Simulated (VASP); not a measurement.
Write the native input for VASP 6.6.1 that does the following.

```yaml
Task: single point
Functional: PBE
Dispersion: D3(BJ)
Potentials_or_basis: VASP PAW PBE potentials, release 64 (Hf_pv, S)
Cutoff: 520 eV
k_mesh: 9 × 9 × 1
Occupations: gaussian, width 0.05 eV
Spin: no spin polarisation
Dipole_correction: yes
Further_INCAR_settings: ALGO = Normal; EDIFF = 1e-06; NBANDS = 18
```

The structure of HfS2 lies in POSCAR:

```
HfS2
1.0
    3.6183553018      0.0000000000      0.0000000000
   -1.8091776509      3.1335876113      0.0000000000
    0.0000000000      0.0000000000     23.3218276979
Hf S
1 2
Direct
    0.0000000000      0.0000000000      0.2553597858
    0.3333333333      0.6666666667      0.3177672841
    0.6666666667      0.3333333333      0.1929522874
```

The cell was built by a generator and needn't be a form met in nature.

The cell isn't the ideal one: the lower layer alone in the bilayer's cell.

These files were run (other wordings do the same):

INCAR

```
SYSTEM = HfS2
  PREC = Accurate
  ENCUT = 520
  EDIFF = 1E-6
  ISMEAR = 0
  SIGMA = 0.05
  LREAL = .False.
  LASPH = .True.
  NELM = 100
  ALGO = Normal
  ISIF = 2
  LWAVE = .False.
  LCHARG = .True.
  LDIPOL = .True.
  IDIPOL = 3
  DIPOL = 0.5 0.5 0.255
  GGA = PE
  IVDW = 12
  LELF = .True.
  LVHAR = .True.
  LVACPOTAV = .True.
  NBANDS = 18
```

KPOINTS

```
regular mesh
0
Gamma
  9 9 1
  0 0 0
```

Potentials or basis: VASP PAW PBE potentials, release 64 (Hf_pv, S).

The run is started by

```bash
$ cat potpaw_PBE.64/Hf_pv/POTCAR potpaw_PBE.64/S/POTCAR > POTCAR
$ mpirun -np 1 vasp_std > vasp.out
```

It gave:

```
Largest force                          : 0.068 eV/Å
Band gap on the k mesh                 : 1.25 eV, indirect (least direct gap 2.08 eV)
Dispersion energy per atom             : -0.229 eV
Ionisation potential of the upper face : 6.35 eV
```

Caveat: spin-orbit coupling is left out, which moves the levels of the heavy elements.

Wall time 61 s on 1 thread of Intel(R) Xeon(R) 6975P-C (Granite Rapids) (shared host), peak memory 0.4 GiB.
